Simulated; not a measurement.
# ThCr2Si2-type LaCo2B2

Level of theory: DFT, r²SCAN, scalar-relativistic, collinear spin; plane waves to 500 eV with PAW datasets, 12×12×12 k-mesh, Gaussian smearing of 0.05 eV. The datasets are the program's generated set soft_2.

```xyz
5
Lattice="-1.7905 1.7905 5.1444 1.7905 -1.7905 5.1444 1.7905 1.7905 -5.1444" Properties=species:S:1:pos:R:3 pbc="T T T"
La    0.0000    0.0000    0.0000
Co    0.0000    1.7905    2.5722
Co    1.7905    0.0000    2.5722
B     0.0000    0.0000    3.4020
B     0.0000    0.0000    6.8869
```

The Crystallography Open Database holds a cell of this formula and space group, from which this one stands far in volume, proportions or bonds. The database's entry of this formula in the relaxed cell's space group, I4/mmm, has axes of 3.619 × 3.619 × 10.223 Å and 13.39 Å³/atom (1987), the relaxed one 3.581 × 3.581 × 10.289 Å and 13.19.

Magnetic state: non-magnetic, site spin moments none.

The run above is the reference. The same cell was run again with other input settings; several of them aren't fit for production, so the rows show the settings' effect and aren't properties of the material.

| keys changed | outcome | ΔE (meV/atom) | P (GPa) | gap on the mesh (eV) | cell moment (μB) | largest force component (eV/Å) | SCF iterations | rough core-seconds | new warnings |
| --- | --- | --- | --- | --- | --- | --- | --- | --- | --- |
| none (reference) | converged | 0.0 | -0.1 | metal | 0.00 | 0.001 | – | – | – |
| scf.mixing.algorithm: "msr1"; scf.mixing.beta: 0.05; scf.mixing.ndim: 2; kpoints.mp_grid.grid: [12, 12, 12] → [4, 4, 4] | converged | -0.7 | 0.0 | metal | 0.00 | 0.044 | 23 | 25 | filled band counts differ across k points |
| hamiltonian.dispersion: "d4" | converged | – | -1.7 | metal | 0.00 | 0.016 | 24 | 170 | – |
| scf.convergence.dr2_threshold: 1e-06 | converged | 0.0 | -0.1 | metal | 0.00 | 0.001 | 24 | 130 | force scf threshold loose; stress scf threshold loose |
| scf.initial_density.chi_scale: 0.3 | converged | 0.0 | -0.1 | metal | 0.00 | 0.001 | 25 | 130 | – |

ΔE is the energy with the smearing extrapolated to zero. It is left out where the change alters the Hamiltonian or the spin treatment. The varied runs start from atomic densities (corrected by the program's trained start where that serves), with the default search for lower states unless a row changes it.

Q: What happens with these changes: scf.initial_density.chi_scale: 0.1; basis.xc_grid: 1; basis.ecutwfc: 500 → "700 eV"?

A: outcome converged, ΔE (meV/atom) -1.0, P (GPa) -0.1, gap on the mesh (eV) metal, cell moment (μB) 0.00, largest force component (eV/Å) 0.006, SCF iterations 24, rough core-seconds 190.

Q: What happens with these changes: kpoints.mp_grid.shift: [0.5, 0.5, 0.5]; hamiltonian.hubbard: {"sites": [{"species": "La", "l": "f", "u_eff": 1.0}], "double_counting": "fll"}?

A: outcome converged, P (GPa) 0.2, gap on the mesh (eV) metal, cell moment (μB) 0.00, largest force component (eV/Å) 0.018, SCF iterations 27, rough core-seconds 160, new warnings filled band counts differ across k points.

Changing scf.initial_density.chi_scale only steers the path to self-consistency, so the energy stays within 0.5 meV/atom.

The pair part of a dispersion correction pulls inward (a three-body part mostly pushes out), and in metals and ionic crystals with large ions it often overbinds.

3 further runs (cut off, refused for memory, with changed atoms or starts, or in doubt) are left out.

Of the reference: Spin–orbit coupling, which matters for such heavy elements, is left out.

Hardware for the timed runs behind this: 4 threads of Intel Xeon Platinum 8488C (Sapphire Rapids). The hosts were shared with other jobs. The program was a development build.
